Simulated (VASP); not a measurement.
Set up this calculation in VASP 6.6.1, as the native input.

| Property | Result |
| --- | --- |
| Task | single point |
| Functional | PBE |
| Dispersion | D3(BJ) |
| Potentials or basis | VASP PAW PBE potentials, release 64 (Cu) |
| Cutoff | 400 eV |
| k mesh | 6 × 6 × 1 |
| Occupations | methfessel-paxton, width 0.1 eV |
| Spin | no spin polarisation |
| Further INCAR settings | LREAL = Auto; ALGO = Fast; EDIFF = 1e-06; NBANDS = 102; ISYM = 0 |

The structure of Cu lies in POSCAR:

```
Cu
1.0
    5.1053109602      0.0000000000      0.0000000000
    2.5526554801      4.4213289857      0.0000000000
    0.0000000000      0.0000000000     22.7527034153
Cu
16
Direct
    0.0000000000      0.0000000000      0.1099000000
    0.5000000000      0.0000000000      0.1099000000
    0.0000000000      0.5000000000      0.1099000000
    0.5000000000      0.5000000000      0.1099000000
    0.1667000000      0.1667000000      0.2015000000
    0.6667000000      0.1667000000      0.2015000000
    0.1667000000      0.6667000000      0.2015000000
    0.6667000000      0.6667000000      0.2015000000
    0.8336000000      0.3332000000      0.2904000000
    0.3331000000      0.3335000000      0.2904000000
    0.8331000000      0.8336000000      0.2904000000
    0.3332000000      0.8332000000      0.2904000000
    0.0000000000      0.0002000000      0.3800000000
    0.4998000000      0.9999000000      0.3800000000
    0.9995000000      0.5005000000      0.3800000000
    0.4999000000      0.4998000000      0.3800000000
```

The cell was built by a generator and needn't be a form met in nature.

The input as run:

INCAR

```
PREC = Accurate
ENCUT = 400
EDIFF = 1E-6
ISMEAR = 1
SIGMA = 0.1
LREAL = Auto
LASPH = True
NELM = 80
ALGO = Fast
ISIF = 2
LWAVE = False
LCHARG = False
GGA = PE
IVDW = 12
NBANDS = 102
ISYM = 0
KPAR = 4
```

KPOINTS

```
Automatic mesh
0
Gamma
  6 6 1
```

Potentials or basis: VASP PAW PBE potentials, release 64 (Cu).

The run is started by

```sh
$ cat potpaw_PBE.64/Cu/POTCAR > POTCAR
$ mpirun -np 4 vasp_std > vasp.out
```

Results of the run:

```yaml
Largest_force: 0.183 eV/Å
Band_gap_on_the_k_mesh: none (metal or under the smearing width)
Dispersion_energy_per_atom: -0.436 eV
```

It took 7.1 min on 4 MPI ranks on AMD EPYC 9R14 (Zen 4) (shared host), peak memory 0.7 GiB a rank.
